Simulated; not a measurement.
# How the conductance of CoSi2/Si/NiSi2 changes with thickness

Wanted: T(E), the conductance and its decay constant for CoSi2/Si/NiSi2. The lower electrode is CoSi2 fluorite(111) turned by 180 degrees (type B), the upper one NiSi2 fluorite(111) turned by 180 degrees (type B); the barrier is Si diamond(111) (whole bilayers). In the first transport cell, after relaxation, the nearest pair of electrode and barrier is Si–Si at 2.38 Å, along the normal, at the lower face and Si–Si at 2.37 Å, along the normal, at the upper one. All share a net of side 3.79 Å, which strains the lower electrode by +0.0 %, the upper one by -1.3 % and the barrier by -2.0 %, against typed lattice constants near PBE's. The first steps treat the bulk electrodes alone.

Calculated with an electronic-structure code; PBE DFT, plane waves, PAW files, in the first sound run; inputs show where later runs differ.

## Step 1: The structure

The structure is cubic, space group Fm-3m (No. 225). Conventional cell: a = 5.360 Å, b = 5.360 Å, c = 5.360 Å, α = 90.00°, β = 90.00°, γ = 90.00°. Nearest to Si lie 4 Co at 2.32 Å. Co has 8 Si at 2.32 Å nearest. Farther neighbours are not listed.

## Step 2: The strained electrode

The electrode is held to the junction's net and relaxed along the normal; its spacing is used for the ideal lead layers.

Input file input.yaml:

```yaml
crystal:
  lattice:
    - [3.79, 0.0, 0.0]
    - [-1.895, 3.2822362803, 0.0]
    - [0.0, 0.0, 9.283950671]
  atoms:
    - { symbol: Si, position: [0.0, 0.0, 0.0] }
    - { symbol: Co, position: [0.6666666667, 0.3333333333, 0.0833333333] }
    - { symbol: Si, position: [0.3333333333, 0.6666666667, 0.1666666667] }
    - { symbol: Si, position: [0.6666666667, 0.3333333333, 0.3333333333] }
    - { symbol: Co, position: [0.3333333333, 0.6666666667, 0.4166666667] }
    - { symbol: Si, position: [0.0, 0.0, 0.5] }
    - { symbol: Si, position: [0.3333333333, 0.6666666667, 0.6666666667] }
    - { symbol: Co, position: [0.0, 0.0, 0.75] }
    - { symbol: Si, position: [0.6666666667, 0.3333333333, 0.8333333333] }
kpoints:
  mp_grid: { grid: [12, 12, 3] }
scf:
  occupations: { method: fermi_dirac, width: 0.1 }
  max_iter: 150
hamiltonian:
  xc: pbe
relax:
  f_tol: 0.01
  max_steps: 40
  cell: { fix: [a, b, angles] }
```

Run with:

```sh
$ dft run input.yaml --threads 8 --pin off --max-ram 24576MiB --backend cpu --events-out ev --progress --plain --runs-dir out
```

Numbers of over 12 decimals in the logs are rounded to 6 here.

The program printed:

```text
Engine: dft, aarch64-unknown-linux-gnu
Pseudopotentials: kind: paw
Pseudopotential: Si, paw, valence charge 4, recommended cutoff 420 eV (normal), Si.paw
Pseudopotential: Co, paw, valence charge 17, recommended cutoff 420 eV (normal), Co.paw
Functional definition: PBE
  parameter kappa = 0.804
  parameter beta = 0.066725
  exchange = pbe_x(kappa = kappa, mu = beta*pi^2/3)
  correlation = pbe_c(beta = beta)
Crystal: 9 atoms, lattice volume = 115.489 Å³
Basis set: ecut = 420 eV, 2263 PW (Γ), exchange–correlation on 54×54×128 points (8 copies of the dense FFT grid, shifted against one another)
Bands: 47, of which v1, the nominal top of the filled ones, is band 38 counted from 1 (37 counted from 0)
Symmetry: 36 space group operations
Space group: R-3m (ITA 166), of the structure as read, at distance tolerance 4.9e-5 Å
k-points: 50 of 432
Non-local potential: Si, projectors of the file, l = 0: 2, l = 1: 2, l = 2: 2
Non-local potential: Co, projectors of the file, l = 0: 3, l = 1: 2, l = 2: 3, l = 3: 1
PAW form: soft (Blöchl's): semilocal exchange-correlation on the pseudo side does not see the compensation charge
PAW one-centre angular grid: Si, 110 points (default); XC on 64 Gauss nodes
PAW one-centre angular grid: Co, 590 points (default); XC on 64 Gauss nodes
Initial density: superposition of atomic densities (neutral atoms: chi_scale 0, normalization atom), corrected by the library's trained network
Initial wavefunctions: pseudopotential atomic-orbital guess
Functional: x = pbe(κ = 0.804, μ = 0.219515), c = pbe(β = 0.066725)
SCF iter   1: F=—  HF=-19197.599360 eV  |F-HF|=—  |Δ(HF+E_count)|=         —  Δρ=5.14e-3  dr2=3.20e-2  ethr=1.77e-3  ⟨swp⟩=7.2  Hψ=9819  notcnv=0  defer=5
preconditioner: auto → Kerker (q_TF=auto, 2.539 Å⁻¹)  [metal: Δε(μ)=0.034 eV  Ē_g=7.159 eV  σ=0.100 eV  W_gap=0.08  n_scr=36 (ndim 8)  ℏωp=24.7 eV  f_vac=0.003  D(μ)=2.88/eV (n_scr^D=24)]
SCF iter   2: F=—  HF=-19197.598567 eV  |F-HF|=—  |Δ(HF+E_count)|=   7.93e-4  Δρ=3.70e-3  dr2=1.84e-2  ethr=4.27e-5  ⟨swp⟩=1.8  Hψ=3257  notcnv=0  defer=7
SCF iter   3: F=—  HF=-19197.599733 eV  |F-HF|=—  |Δ(HF+E_count)|=   1.17e-3  Δρ=5.10e-3  dr2=1.98e-2  ethr=2.45e-5  ⟨swp⟩=2.0  Hψ=3289  notcnv=0  defer=9
SCF iter   4: F=—  HF=-19197.598310 eV  |F-HF|=—  |Δ(HF+E_count)|=   1.42e-3  Δρ=2.27e-3  dr2=4.23e-3  ethr=2.45e-5  ⟨swp⟩=1.0  Hψ=2295  notcnv=0  defer=9
SCF iter   5: F=—  HF=-19197.598059 eV  |F-HF|=—  |Δ(HF+E_count)|=   2.51e-4  Δρ=1.00e-3  dr2=8.12e-4  ethr=5.63e-6  ⟨swp⟩=1.0  Hψ=2295  notcnv=0  defer=9
SCF iter   6: F=—  HF=-19197.598008 eV  |F-HF|=—  |Δ(HF+E_count)|=   5.14e-5  Δρ=1.72e-4  dr2=2.54e-5  ethr=1.08e-6  ⟨swp⟩=1.9  Hψ=2653  notcnv=0  defer=9
SCF iter   7: F=—  HF=-19197.597964 eV  |F-HF|=—  |Δ(HF+E_count)|=   4.37e-5  Δρ=5.28e-5  dr2=2.54e-6  ethr=3.39e-8  ⟨swp⟩=2.2  Hψ=3289  notcnv=0  defer=9
SCF iter   8: F=-19197.597964 eV  HF=-19197.597964 eV  |F-HF|=6.46e-8  |Δ(HF+E_count)|=   5.60e-8  Δρ=9.54e-6  dr2=7.22e-8  ethr=1.33e-10  ⟨swp⟩=3.5  Hψ=9910  notcnv=0
SCF 1 converged in 8 iterations: F = -19197.597964 eV  dr2 = 7.22e-8
  greatest PAW one-centre occupation: 1.000 electrons in one spin orbital (limit 2), on the Co atom at site 7 (counted from 0), in its partial waves of l = 0
relax step   1: F+E_penalty+E_count = -19197.59796371 eV  Δ(F+E_penalty+E_count) = +0.000e0 eV  max|allowed force component| = 1.347e-2 eV/Å  Δτ_max = 0.0000 Å  P = +0.036 GPa  Ω = 115.489 Å³  fix = [a, b, alpha, beta, gamma]  reactions: a +0.157, b +0.157 GPa  (8 SCF iters, dr2 threshold 1.00e-7 eV, accepted)
Crystal: 9 atoms, lattice volume = 115.427 Å³
Initial density: handed on by an earlier stage of this run
Initial wavefunctions: those handed on with the density
iter 1 solved again at ethr=5.57e-9 eV; its pass at ethr=3.10e-3 eV (dr2=4.18e-6 eV) is discarded
SCF iter   1: F=—  HF=-19197.598145 eV  |F-HF|=—  |Δ(HF+E_count)|=         —  Δρ=9.10e-5  dr2=4.55e-6  ethr=5.57e-9  ⟨swp⟩=3.3  Hψ=11513  notcnv=0
preconditioner: auto → Kerker (q_TF=auto, 2.539 Å⁻¹)  [metal: Δε(μ)=0.028 eV  Ē_g=7.172 eV  σ=0.100 eV  W_gap=0.07  n_scr=36 (ndim 8)  ℏωp=24.7 eV  f_vac=0.000  D(μ)=2.85/eV (n_scr^D=24)]
SCF iter   2: F=—  HF=-19197.598101 eV  |F-HF|=—  |Δ(HF+E_count)|=   4.45e-5  Δρ=4.98e-5  dr2=1.94e-6  ethr=5.57e-9  ⟨swp⟩=1.0  Hψ=2352  notcnv=0
SCF iter   3: F=—  HF=-19197.598100 eV  |F-HF|=—  |Δ(HF+E_count)|=   1.55e-7  Δρ=1.18e-5  dr2=2.03e-7  ethr=2.58e-9  ⟨swp⟩=1.2  Hψ=2604  notcnv=0
iter 4 did not close the SCF: its close was put off for the readings that it lacked (scf_convergence_deferred on its scf_iter line)
SCF iter   4: F=-19197.598100 eV  HF=-19197.598100 eV  |F-HF|=1.78e-8  |Δ(HF+E_count)|=   5.86e-9  Δρ=5.19e-6  dr2=3.85e-8  ethr=2.71e-10  ⟨swp⟩=2.3  Hψ=3483  notcnv=0
iter 5 did not close the SCF: its close was put off for the readings that it lacked (scf_convergence_deferred on its scf_iter line)
SCF iter   5: F=-19197.598100 eV  HF=-19197.598100 eV  |F-HF|=2.29e-9  |Δ(HF+E_count)|=   7.07e-9  Δρ=3.14e-6  dr2=9.51e-9  ethr=5.14e-11  ⟨swp⟩=2.0  Hψ=3290  notcnv=0
SCF iter   6: F=-19197.598100 eV  HF=-19197.598100 eV  |F-HF|=1.16e-10  |Δ(HF+E_count)|=   1.98e-9  Δρ=8.96e-7  dr2=6.44e-10  ethr=1.27e-11  ⟨swp⟩=2.0  Hψ=6844  notcnv=0
SCF 2 converged in 6 iterations: F = -19197.598100 eV  dr2 = 6.44e-10
relax step   2: F+E_penalty+E_count = -19197.59810050 eV  Δ(F+E_penalty+E_count) = -1.368e-4 eV  max|allowed force component| = 9.292e-3 eV/Å  Δτ_max = 0.0008 Å  P = +0.133 GPa  Ω = 115.427 Å³  energy of the carried Pulay correction = +2.742e-5 eV  fix = [a, b, alpha, beta, gamma]  reactions: a +0.232, b +0.232 GPa  (6 SCF iters, dr2 threshold 1.07e-7 eV, accepted)
Crystal: 9 atoms, lattice volume = 115.377 Å³
iter 1 solved again at ethr=8.70e-9 eV; its pass at ethr=3.10e-3 eV (dr2=6.53e-6 eV) is discarded
SCF iter   1: F=—  HF=-19197.598209 eV  |F-HF|=—  |Δ(HF+E_count)|=         —  Δρ=9.63e-5  dr2=6.53e-6  ethr=8.70e-9  ⟨swp⟩=2.6  Hψ=10463  notcnv=0
preconditioner: auto → Kerker (q_TF=auto, 2.539 Å⁻¹)  [metal: Δε(μ)=0.030 eV  Ē_g=7.175 eV  σ=0.100 eV  W_gap=0.07  n_scr=36 (ndim 8)  ℏωp=24.7 eV  f_vac=0.000  D(μ)=2.85/eV (n_scr^D=24)]
SCF iter   2: F=—  HF=-19197.598164 eV  |F-HF|=—  |Δ(HF+E_count)|=   4.49e-5  Δρ=5.52e-5  dr2=2.76e-6  ethr=8.70e-9  ⟨swp⟩=1.0  Hψ=2350  notcnv=0
SCF iter   3: F=—  HF=-19197.598164 eV  |F-HF|=—  |Δ(HF+E_count)|=   3.83e-7  Δρ=1.20e-5  dr2=1.52e-7  ethr=3.68e-9  ⟨swp⟩=2.3  Hψ=3367  notcnv=0
SCF iter   4: F=—  HF=-19197.598164 eV  |F-HF|=—  |Δ(HF+E_count)|=   1.20e-8  Δρ=4.22e-6  dr2=2.97e-8  ethr=2.02e-10  ⟨swp⟩=2.1  Hψ=3562  notcnv=0
iter 5 did not close the SCF: its close was put off for the readings that it lacked (scf_convergence_deferred on its scf_iter line)
SCF iter   5: F=-19197.598164 eV  HF=-19197.598164 eV  |F-HF|=5.46e-10  |Δ(HF+E_count)|=   7.18e-9  Δρ=2.64e-6  dr2=7.15e-9  ethr=3.97e-11  ⟨swp⟩=2.0  Hψ=3262  notcnv=0
SCF iter   6: F=-19197.598164 eV  HF=-19197.598164 eV  |F-HF|=4.73e-11  |Δ(HF+E_count)|=   1.93e-9  Δρ=7.43e-7  dr2=6.09e-10  ethr=9.53e-12  ⟨swp⟩=2.5  Hψ=7718  notcnv=0
SCF 3 converged in 6 iterations: F = -19197.598164 eV  dr2 = 6.09e-10
relax step   3: F+E_penalty+E_count = -19197.59816391 eV  Δ(F+E_penalty+E_count) = -6.342e-5 eV  max|allowed force component| = 1.409e-3 eV/Å  Δτ_max = 0.0011 Å  P = +0.211 GPa  Ω = 115.377 Å³  energy of the carried Pulay correction = +4.952e-5 eV  fix = [a, b, alpha, beta, gamma]  reactions: a +0.308, b +0.308 GPa  (6 SCF iters, dr2 threshold 1.05e-8 eV, accepted)
Initial wavefunctions: pseudopotential atomic-orbital guess (no wavefunctions were taken with the density)
iter 1 solved again at ethr=4.41e-6 eV; its pass at ethr=3.10e-3 eV (dr2=3.30e-3 eV) is discarded
SCF iter   1: F=—  HF=-19197.598175 eV  |F-HF|=—  |Δ(HF+E_count)|=         —  Δρ=4.41e-6  dr2=4.11e-9  ethr=4.41e-6  ⟨swp⟩=2.9  Hψ=14659  notcnv=0
eigensolver tolerance schedule: the retry pair's looser diagonalisation over-reported the residual by 803901.53 of it (diagonalisation noise at an unbounded share of the residual, at the tolerance the schedule requests for it); recorded, not acted on — ethr = c·dr2/N_el stays at c = 1.0e-1
preconditioner: auto → Kerker (q_TF=auto, 2.539 Å⁻¹)  [metal: Δε(μ)=0.029 eV  Ē_g=7.175 eV  σ=0.100 eV  W_gap=0.07  n_scr=36 (ndim 8)  ℏωp=24.7 eV  f_vac=0.000  D(μ)=2.85/eV (n_scr^D=24)]
SCF iter   2: F=—  HF=-19197.598124 eV  |F-HF|=—  |Δ(HF+E_count)|=   5.02e-5  Δρ=1.77e-6  dr2=1.70e-9  ethr=5.48e-12  ⟨swp⟩=4.0  Hψ=6975  notcnv=0
SCF iter   3: F=—  HF=-19197.598124 eV  |F-HF|=—  |Δ(HF+E_count)|=  7.64e-11  Δρ=8.33e-7  dr2=6.67e-10  ethr=2.27e-12  ⟨swp⟩=2.0  Hψ=4217  notcnv=0
SCF iter   4: F=—  HF=-19197.598124 eV  |F-HF|=—  |Δ(HF+E_count)|=  6.55e-11  Δρ=4.80e-7  dr2=1.67e-10  ethr=1.00e-12  ⟨swp⟩=2.1  Hψ=3198  notcnv=0
iter 5 did not close the SCF: its close was put off for the readings that it lacked (scf_convergence_deferred on its scf_iter line)
SCF iter   5: F=-19197.598124 eV  HF=-19197.598124 eV  |F-HF|=1.82e-11  |Δ(HF+E_count)|=  3.64e-12  Δρ=1.71e-7  dr2=3.81e-11  ethr=1.00e-12  ⟨swp⟩=1.0  Hψ=2350  notcnv=0
iter 6 did not close the SCF: its close was put off for the readings that it lacked (scf_convergence_deferred on its scf_iter line)
SCF iter   6: F=-19197.598124 eV  HF=-19197.598124 eV  |F-HF|=1.09e-11  |Δ(HF+E_count)|=  1.82e-11  Δρ=1.10e-7  dr2=1.04e-11  ethr=1.00e-12  ⟨swp⟩=1.0  Hψ=2350  notcnv=0
iter 7 did not close the SCF: its close was put off for the readings that it lacked (scf_convergence_deferred on its scf_iter line)
SCF iter   7: F=-19197.598124 eV  HF=-19197.598124 eV  |F-HF|=1.09e-11  |Δ(HF+E_count)|=    0.00e0  Δρ=4.08e-8  dr2=1.55e-12  ethr=1.00e-12  ⟨swp⟩=1.0  Hψ=2350  notcnv=0
iter 8 did not close the SCF: its close was put off for the readings that it lacked (scf_convergence_deferred on its scf_iter line)
SCF iter   8: F=-19197.598124 eV  HF=-19197.598124 eV  |F-HF|=3.64e-12  |Δ(HF+E_count)|=  3.64e-12  Δρ=1.51e-8  dr2=1.99e-13  ethr=1.00e-12  ⟨swp⟩=1.0  Hψ=2350  notcnv=0
SCF iter   9: F=-19197.598124 eV  HF=-19197.598124 eV  |F-HF|=0.00e0  |Δ(HF+E_count)|=  3.64e-12  Δρ=4.78e-9  dr2=1.87e-14  ethr=1.00e-12  ⟨swp⟩=1.0  Hψ=4901  notcnv=0
SCF 4 converged in 9 iterations: F = -19197.598124 eV  dr2 = 1.87e-14
relax step   4: F+E_penalty+E_count = -19197.59812448 eV  Δ(F+E_penalty+E_count) = +3.944e-5 eV  max|allowed force component| = 1.413e-3 eV/Å  Δτ_max = 0.0000 Å  P = +0.211 GPa  Ω = 115.377 Å³  fix = [a, b, alpha, beta, gamma]  reactions: a +0.308, b +0.308 GPa  stress off target by 1.65e-2 GPa on what of the cell is left free  SCF on the basis re-selected at this cell (its energy is not comparable with the rows above)  (9 SCF iters)
basis re-selected at this cell: Δ(F+E_penalty+E_count) = +3.944e-5 eV, ΔP = -0.001 GPa vs the last step (what re-selecting the basis moved, of the pressure what is left beyond the Pulay correction that the steps carried, after the strain that the cell walked since its last selection, with what the two solves' SCF thresholds leave and, on support functions, any second-order correction that the steps lacked; it is no m [...]
SCF converged after 9 iterations
Free energy (F): -19197.598124 eV
Harris-Foulkes:  -19197.598124 eV  (|F-HF|=0.00e0)
Internal energy: -19197.500720 eV  (E = F + TS)
E sigma→0 (E₀):  -19197.549422 eV
Entropy (-TS):   -0.097404 eV (-10.823 meV/atom)
Fermi energy:    12.858932 eV
--- Per-component energies (eV) ---
  E_band       = -853.648307
  E_kinetic    = 1642.316520
  E_local      = -12292.666121  (includes V_loc(G=0)·N_el)
  E_nonlocal   = 1503.684763
  E_hartree    = 5348.254374
  E_xc         = -822.203579
  E_vxc        = -915.638002  (∫ρ·V_xc dr)
  E_paw        = -7624.287514  (= ΣΔE_a)
  E_vpaw       = -1487.854680  (= ΣTr[D̂ρ^β])
  E_aug_tail   = 0.000468  (compensation charges beyond the density's cutoff)
  E_ewald      = -6952.599630
  E_smearing   = -0.097404  (= −TS)
  E_closure    = -0.000000  (closes the sum)
  Σ components = -19197.598124   (vs F -19197.598124, Δ=0.00e0)
--- Forces (eV/Å), atoms counted from 1 ---
  atom   1  Si    -0.00000000     0.00000000     0.00141315
  atom   2  Co    -0.00000000    -0.00000000    -0.00000000
  atom   3  Si     0.00000000    -0.00000000    -0.00141315
  atom   4  Si    -0.00000000     0.00000000     0.00141315
  atom   5  Co    -0.00000000    -0.00000000     0.00000000
  atom   6  Si    -0.00000000    -0.00000000    -0.00141315
  atom   7  Si    -0.00000000     0.00000000     0.00141315
  atom   8  Co    -0.00000000     0.00000000     0.00000000
  atom   9  Si     0.00000000    -0.00000000    -0.00141315
  max |Σ_I F_I| component: 6.17e-17 eV/Å
--- Stress (GPa, compression-positive) ---
        0.307715      -0.000000       0.000000
       -0.000000       0.307715       0.000000
       -0.000000       0.000000       0.016473
  P = ⅓ Tr σ = 0.2106 GPa (2.106 kbar)
--- Relaxed structure (3 steps of the walk, 3 accepted, 1 SCFs on fresh bases) ---
  F+E_penalty+E_count = -19197.59812448 eV   max|allowed force component| = 1.413e-3 eV/Å   (the final SCF, on the basis selected at the relaxed cell)
  cell:  # Å, volume = 115.3769 Å³
    - [3.790000, 0, 0.0]
    - [-1.895000, 3.282236, 0.0]
    - [0.0, 0.0, 9.274915]
  atoms:
    - { symbol: Si, position: [0, 0, 0.000203447] }
    - { symbol: Co, position: [0.666667, 0.333333, 0.083333] }
    - { symbol: Si, position: [0.333333, 0.666667, 0.166463] }
    - { symbol: Si, position: [0.666667, 0.333333, 0.333537] }
    - { symbol: Co, position: [0.333333, 0.666667, 0.416667] }
    - { symbol: Si, position: [0, 0, 0.499797] }
    - { symbol: Si, position: [0.333333, 0.666667, 0.666870] }
    - { symbol: Co, position: [0, 0, 0.750000] }
    - { symbol: Si, position: [0.666667, 0.333333, 0.833130] }
```

The job ended after 7.4 s (8 threads of Arm Neoverse V2, shared host; peak memory 0.72 GiB).

This run has no spin polarisation, although Co can carry a moment.

Little changed from the start: no atom moved by 0.005 Å and no cell edge by 0.1 %.

This step gave:

```yaml
free_energy: -19197.5981 eV
fermi_energy: 12.86 eV
pressure: 0.2106 GPa
```

(Continued in part 2 of 6.)

[Logs are printed without paths, hosts, clocks, repeated set-up lines and the standing remarks that a program may print on its own settings, such as how far it seeks lower states.]

[Hosts, paths, dates, database ids (printed as entryN), source tags and the programs' standing remarks are cut or masked in the printed files.]
